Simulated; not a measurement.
Theory: DFT PBE, scalar-relativistic, plane waves, PAW. All cells share a 420 eV cutoff and Γ-centred k meshes spaced at most about 0.3 Å⁻¹ (about 0.25 or finer for metals, 2π included). No spin polarisation.

Temperature and zero-point effects are left out.

Two relaxed structures of Y₃NbO₂:

A.

```yaml
crystal:
  lattice:
    - [6.55172, 0.00000, 0.00000]
    - [-3.27586, 5.67395, 0.00000]
    - [0.00000, 0.00000, 2.94695]
  atoms:
    - { symbol: Y, position: [0.50000, 0.00000, 0.50000] }
    - { symbol: Y, position: [0.00000, 0.50000, 0.50000] }
    - { symbol: Y, position: [0.50000, 0.50000, 0.50000] }
    - { symbol: Nb, position: [0.00000, 0.00000, 0.00000] }
    - { symbol: O, position: [0.33333, 0.66667, 0.00000] }
    - { symbol: O, position: [0.66667, 0.33333, 0.00000] }
```

B.

```yaml
crystal:
  lattice:
    - [3.91313, 0.00000, 0.00000]
    - [-1.95657, 3.38887, 0.00000]
    - [0.00000, 0.00000, 9.23526]
  atoms:
    - { symbol: Y, position: [0.33333, 0.66667, 0.77885] }
    - { symbol: Y, position: [0.66667, 0.33333, 0.22115] }
    - { symbol: Y, position: [0.00000, 0.00000, 0.50000] }
    - { symbol: Nb, position: [0.00000, 0.00000, 0.00000] }
    - { symbol: O, position: [0.00000, 0.00000, 0.75538] }
    - { symbol: O, position: [0.00000, 0.00000, 0.24462] }
```

Task: Which would you expect to be lower, and how large is the difference?

Result: B is lower, by 86 meV/atom. A has space group P6/mmm (No. 191), 18.3 Å³/atom and no gap on its mesh; B has space group P-3m1 (No. 164), 20.4 Å³/atom and no gap. Counting O atoms around Nb and Y (those within 1.25 times the shortest such distance or 1.15 times the sum of covalent radii, 1.27 where that leaves under three; the shortest distance is added where it exceeds 1.18 times the sum of covalent radii; a slash parts the counts of unlike sites), A has Y 4, Nb 6 from 3.8 Å and B has Y 2/3, Nb 2. The lower one is the more open, so pressure narrows the difference. Both come from invented guesses.

A magnetic state wasn't ruled out in cells without spin, among them P6/mmm, P-3m1. Cells relaxed within their symmetry can be saddle points.
